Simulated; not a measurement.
## A series in volume per atom on Sb

Results calculated with an electronic-structure code, not measured. Density functional energy, stress (positive in compression), forces and moments (in spheres) of a cell at fixed atoms, energy at zero smearing over the elements' standard states in the same functional; plane waves with PAW datasets, Gamma-centred k mesh.

Cell of the first row (space group Pm-3m, No. 221):
```
CELL_PARAMETERS angstrom
2.97980 0.00000 0.00000
0.00000 2.97980 0.00000
0.00000 0.00000 2.97980
ATOMIC_POSITIONS crystal
Sb 0.00000 0.00000 0.00000
```

Settings of every row: functional PBE; dispersion none; spin none; wave cutoff 420 eV; k mesh 18x18x18; occupations gaussian; smearing width 0.1 eV.

Limits: the cell comes from a prototype or a list of computed structures and needn't be the stable phase.

```
row  volume per atom (Å³)  pressure (GPa)  energy over elements (eV/atom)
  1                26.459            9.45                          0.1417
  2                27.361            6.45                          0.0973
  3                28.263            3.94                          0.0682
  4                29.165            1.81                           0.052
  5                30.969           -1.52                          0.0514
  6                31.871               ?                               ?
  7                33.074           -4.19                          0.0901
```

Question: what pressure and energy over elements should row 6 give?

Worked fit of pressure. Take u = (V_r/V)^(2/3) − 1 with V_r = 28.714 Å³ an atom, which is twice the finite (Eulerian) strain; such expansions in the strain, on which the Birch-Murnaghan equation of state is built, carry the rest volume and the bulk modulus. The shown rows have u = 0.05604, 0.0327, 0.01061, -0.01034, -0.04915, -0.08994. Least squares give pressure = 2.826 + 101.67 × u + 282.1 × u² + 212 × u³ GPa; a parabola predicts inner rows, each left out in turn, worse (root mean square 0.027 against 0.016 GPa). The rows lie off it by 0.00, -0.01, 0.00, 0.01, -0.01, 0.00. The pressure vanishes at u = -0.0303, or V = 30.07 Å³ an atom, and there the bulk modulus at fixed shape and fractions is B = −V dP/dV = (2/3)(1 + u) dP/du = 55.1 GPa. The withheld row has u = -0.06718, so the fit gives 2.826 + 101.67 × (-0.06718) + 282.1 × (-0.06718)² + 212 × (-0.06718)³ = -2.80 GPa.

The calculation gave -2.79 GPa. The fit lies 0.01 GPa (0.073 % of the column's range) below it, one unit of the last digit.

Worked fit of energy over elements. Take u = (V_r/V)^(2/3) − 1 with V_r = 28.714 Å³ an atom, which is twice the finite (Eulerian) strain; such expansions in the strain, on which the Birch-Murnaghan equation of state is built, carry the rest volume and the bulk modulus. The shown rows have u = 0.05604, 0.0327, 0.01061, -0.01034, -0.04915, -0.08994. Least squares give energy over elements = 0.05864 + 0.7631 × u + 12.66 × u² + 3.17 × u³ eV/atom; a parabola predicts inner rows, each left out in turn, worse (root mean square 0.00043 against 0.00019 eV/atom). The rows lie off it by 0.0000, 0.0001, 0.0000, -0.0001, 0.0001, 0.0000. Its lowest point lies at u = -0.0305, or V = 30.08 Å³ an atom, and the curvature there gives the bulk modulus at fixed shape and fractions, B = (4/9)(1 + u)² E″(u)/V = 55.1 GPa. The withheld row has u = -0.06718, so the fit gives 0.05864 + 0.7631 × (-0.06718) + 12.66 × (-0.06718)² + 3.17 × (-0.06718)³ = 0.0636 eV/atom.

The calculation gave 0.0637 eV/atom. The fit lies 0.0001 eV/atom (0.11 % of the column's range) below it, one unit of the last digit.

Time and hardware: 7 timed runs behind this (PBE single point) needed 4.2 to 5.3 s of wall time each (median 4.8 s), on one thread of AMD EPYC 7R43 (Zen 3). Launch command: `dft run input.yaml --threads 1 --pin off --max-ram 2560MiB --backend cpu --events-out ev --progress --plain --runs-dir out`. The hosts were shared, and the program was a development build.
